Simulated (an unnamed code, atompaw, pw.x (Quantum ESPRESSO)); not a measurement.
# Cu: does the PAW (atompaw) potential hold in the solid?

Cu, PAW, made with atompaw 4.2.0.5 (LDA (PW92), scalar-relativistic). Core [Ar], reference 3d10 4s1 4p0. Waves: 4s (bound): rc 2.00 bohr; 4s channel at 1.25 Ry: rc 2.00 bohr; 4p (bound, empty): rc 3.00 bohr; 4p channel at 3.9 Ry: rc 3.00 bohr; 3d (bound): rc 1.35 bohr; 3d channel at 0.5 Ry: rc 1.35 bohr. Local part: bessel scheme, radius 2.40 bohr. Core correction: smooth core density matched at 2.70 bohr. Augmentation charge: sinc compensation charge, radius 2.15 bohr; PAW radius 3.00 bohr; waves and projectors: custom rrkj gramschmidtortho.

Crystal test: bcc Cu in pw.x 7.5, no spin, 16³ k-points, Fermi–Dirac smearing 0.01 Ry, cutoffs 135/900 Ry. The reference is all-electron LAPW (unnamed code) with the same functional, mesh and smearing; V0 and B0 come from Birch–Murnaghan fits to the pressures at five volumes. Errors are pseudo minus all-electron; Δ is the rms difference of the E(V) curves that follow from these fits, minima aligned, over ±6 % about the mean V0. Mesh and smearing are coarse, so the numbers serve the comparison and aren't converged zero-temperature values; the lattice is a test structure that the element need not adopt.

```json
{"V (Å³/atom)": "10.393", "P all-electron (GPa)": "10.69", "P pseudo (GPa)": "15.14"}
{"V (Å³/atom)": "10.666", "P all-electron (GPa)": "4.87", "P pseudo (GPa)": "8.71"}
{"V (Å³/atom)": "10.940", "P all-electron (GPa)": "-0.14", "P pseudo (GPa)": "3.17"}
{"V (Å³/atom)": "11.213", "P all-electron (GPa)": "-4.45", "P pseudo (GPa)": "-1.61"}
{"V (Å³/atom)": "11.487", "P all-electron (GPa)": "-8.15", "P pseudo (GPa)": "-5.71"}
```

All-electron: a0 = 2.796 Å (V0 = 10.93 Å³/atom), B0 = 186.3 GPa.

Pseudopotential: mean pressure error (GPa): +3.37; a0 (Å): 2.812; a0 error (%): +0.56; B0 error (%): +1.7; Δ (meV/atom): 7.7. The largest radius (3.00 bohr) exceeds half the bond length (2.29 bohr), so the spheres overlap, which is one possible source of error among others. This is a poor potential for the solid.

At the middle volume, how do free energy and pressure move when the wave cutoff is lowered (ecutrho held at 900 Ry)?

```json
{"cutoff (Ry)": "61", "shift of F (meV/atom)": "+119.4", "shift of P (GPa)": "-2.60"}
{"cutoff (Ry)": "81", "shift of F (meV/atom)": "+61.8", "shift of P (GPa)": "-3.65"}
{"cutoff (Ry)": "108", "shift of F (meV/atom)": "+5.5", "shift of P (GPa)": "+0.40"}
```

The run at the middle volume (145 k-points, 8 iterations) took about 60 s on one core of a shared host (Intel(R) Xeon(R) Platinum 8259CL CPU @ 2.50GHz, 96 threads, 755 GiB, load 47).
